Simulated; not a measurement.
Method: DFT PBE, scalar-relativistic, plane waves, PAW. Settings: cutoff 420 eV, Γ-centred meshes spaced at most about 0.3 Å⁻¹, and about 0.25 Å⁻¹ or finer for metals (2π included), Gaussian smearing. No spin polarisation.

Each guess is relaxed in cell and atoms at zero pressure, on a coarse mesh first where it starts far from rest and then on a converged one. The steps can't lower the symmetry of the start, but it can rise. Energies are static (0 K, no zero-point motion).

Two unrelaxed guesses for SbO4:

A.

```xyz
5
Lattice="3.3673 0.0000 0.0000 -1.6837 2.9162 0.0000 0.0000 0.0000 8.0710" Properties=species:S:1:pos:R:3 pbc="T T T"
Sb    0.0000    0.0000    4.0355
O     0.0000    1.9441    4.0355
O     1.6837    0.9720    5.6876
O     1.6837    0.9720    2.3834
O     0.0000    1.9441    0.0000
```

B.

```xyz
5
Lattice="0.0000 3.5365 3.5365 3.5365 0.0000 3.5365 3.5365 3.5365 0.0000" Properties=species:S:1:pos:R:3 pbc="T T T"
Sb    0.0000    0.0000    0.0000
O     4.3853    4.3853    6.2243
O     4.3853    6.2243    4.3853
O     6.2243    4.3853    4.3853
O     6.2243    6.2243    6.2243
```

Problem. Where do they end, and which end is lower?

Solution. B ends lower, by 219 meV/atom. A: P-6m2 at 15.9 Å³/atom → P-6m2 at 11.4 Å³/atom; B: F-43m at 17.7 Å³/atom → F-43m at 24.0 Å³/atom. Counting O atoms around Sb (those within 1.25 times the shortest such distance or 1.15 times the sum of covalent radii; a plus sign parts nearer from farther groups), the end of A has Sb 3+6 and the end of B has Sb 4. End of A. Conventional cell: a = 3.533 Å, c = 5.262 Å. Sb is surrounded by 3 O at 2.04 Å and 6 O at 2.38 Å; O on a site of symmetry -6m2 is surrounded by 3 Sb at 2.04 Å, 6 O at 2.38 Å and 2 O at 2.63 Å; around O on a site of symmetry 3m lie 7 O at 2.38–2.47 Å, 3 Sb at 2.38 Å and 1 O at 2.79 Å; 1 more site not described. End of B. Conventional cell: a = 7.834 Å. Around Sb lie 4 O at 1.93 Å; O is surrounded by 1 Sb at 1.93 Å and 3 O at 2.38 Å.

Ends held by symmetry can be saddle points. Neither end is the lowest form computed: that has space group Pnnm (No. 58) and lies 1.07 eV/atom below the better end. Even the lowest of the cells shown lies +0.51 eV/atom against the elements. No dispersion correction is applied, so the spacing and binding between layers, chains or molecules are poorly described (F-43m), and this can change margins and order among such cells. Spin–orbit coupling, which can matter for Sb, is left out. In F-43m, P-6m2 an odd number of electrons in the primitive cell allows no gap without spin; a larger cell or a magnetic state could open one. A magnetic state wasn't ruled out in cells without spin, among them F-43m, P-6m2.

Some candidate types were left out of the draw beforehand, so a known form may be missing.
